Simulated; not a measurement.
**LaSF single point**

input.yaml

```yaml
crystal:
  lattice:
    - [4.105504, 0.004429, -0.044056]
    - [0.004429, 3.964062, -0.06345]
    - [-0.076307, -0.1099, 7.199999]
  atoms:
    - { symbol: La, position: [0.228591, 0.229172, 0.239372] }
    - { symbol: La, position: [0.747867, 0.739613, 0.774099] }
    - { symbol: S, position: [0.260601, 0.255373, 0.661591] }
    - { symbol: S, position: [0.758902, 0.737872, 0.335034] }
    - { symbol: F, position: [0.738888, 0.256553, 0.998578] }
    - { symbol: F, position: [0.241383, 0.764102, 0.001145] }
kpoints:
  mp_grid: { grid: [5, 5, 3], shift: [0.0, 0.5, 0.5] }
magnetization:
  spin_polarized: false
scf:
  occupations: { method: fermi_dirac }
  lower_state_search: "off"
  max_iter: 200
hamiltonian:
  pseudopotentials: { kind: paw }
  xc: r2scan
basis:
  ecutwfc: 500
  fft_grid_basis: typed
output:
  forces: true
  stress: true
  eigenvalues: true
  populations: true
  elf: true
  write_potential: true
  volumetric_format: npy
  dos:
    e_range: [-12, 8]
    de: 0.05
    projected: { site_lists: { F: [F], La: [La], S: [S] } }
  write_density: true
checkpoint:
  read: saved_state
```

Launched with:

```sh
dft run input.yaml --threads 2 --pin off --max-ram 2560MiB --backend cpu --events-out ev --progress --plain --runs-dir out
```

The saved state is an earlier solution for the same cell, perhaps on another mesh. 

Parts of the output:

```
La: projections on atomic orbitals take those of the free atom [Kr 4d10] 4f0 5s2 5p6 5d1 6s2, of charge +0.00 (hamiltonian.pseudopotentials.projection_atoms); the dataset's partial waves leave at most 1.9e-5 of an orbital's norm unspanned inside its sphere
Pseudopotentials: kind: paw
Pseudopotential: La, paw, valence charge 11, recommended cutoff 500 eV (meta_gga), La.paw
Pseudopotential: S, paw, valence charge 6, recommended cutoff 500 eV (meta_gga), S.paw
Pseudopotential: F, paw, valence charge 7, recommended cutoff 500 eV (meta_gga), F.paw
Functional definition: r2SCAN
  exchange = r2scan_x(k0 = k0, k1 = k1, a1 = a1)
  correlation = r2scan_c
Crystal: 6 atoms, lattice volume = 117.134 Å³
Basis set: ecut = 500 eV, 2985 PW (Γ), exchange–correlation on 120×120×216 points (64 copies of the dense FFT grid, shifted against one another)
Bands: 30, of which v1, the nominal top of the filled ones, is band 24 counted from 1 (23 counted from 0)
Symmetry: 1 space group operations
Space group: P1 (ITA 1), of the structure as read, at distance tolerance 4.9e-5 Å
k-points: 38 of 75 (time reversal used)
Initial density: read from a saved state, or passed on in memory by an earlier SCF of this step, an earlier step, the calling program or the single point that the run made first
Functional: x = r2scan, c = r2scan; τ floored in thin density (d = 2e-4 eV/Å³)
Free energy (F): -15975.2191 eV
Harris-Foulkes:  -15975.2191 eV  (|F-HF|=8.46e-10)
Internal energy: -15975.2191 eV  (E = F + TS)
E sigma→0 (E₀):  -15975.2191 eV
Entropy (-TS):    0.0000 eV (-0.001 meV/atom)
Fermi energy:    9.6602 eV
--- Per-component energies (eV) ---
  E_band       = -122.1918
  E_kinetic    = 1012.9583
  E_local      = -2204.7104  (includes V_loc(G=0)·N_el)
  E_nonlocal   = 390.7751
  E_hartree    = 829.1804
  E_xc         = -609.4866
  E_vxc        = -745.3490  (∫ρ·V_xc dr)
  E_paw        = -12501.0523  (= ΣΔE_a)
  E_vpaw       = -275.8757  (= ΣTr[D̂ρ^β])
  E_aug_tail   = 0.0020  (compensation charges beyond the density's cutoff)
  E_vtau       = 41.6450  (kinetic-family band-sum trace: ∫τ·v_τ [+ j·A + Jᵃ·Aᵃ] dr)
  E_ewald      = -2892.7404
  E_core_change = -0.1453  (= ΣΔE_core)
  E_smearing   =  0.0000  (= −TS)
--- Forces (eV/Å), atoms counted from 1 ---
  atom   1  La     0.4813     0.2980    -0.5010
  atom   2  La     0.1317     0.3061     0.2825
  atom   3  S     -0.2932    -0.2852    -0.5228
  atom   4  S     -0.4500     0.0487     0.7620
  atom   5  F      0.1565    -0.2028    -0.0570
  atom   6  F     -0.0265    -0.1649     0.0362
--- Stress (GPa, compression-positive) ---
       -1.2592       0.0709       0.9026
        0.0709       2.1675       1.3698
        0.9026       1.3698      -3.0967
  P = ⅓ Tr σ = -0.7295 GPa (-7.295 kbar)
--- Löwdin populations: 6 sites ---
  site symbol       q [e]
     0     La     10.1170
     1     La     10.0741
     2      S      6.4054
     3      S      6.3967
     4      F      7.4546
     5      F      7.4505
  spilling = 0.0021 (of n_electrons = 48.0000)
```

Origin: a strained cell with displaced atoms, so it need not be a known compound. Caveats: f levels without a U or exact exchange are poorly placed.

Cost: 51 s on 2 threads of Arm Neoverse N1, with other jobs on the host, peak memory 0.57 GiB (start from a saved density).
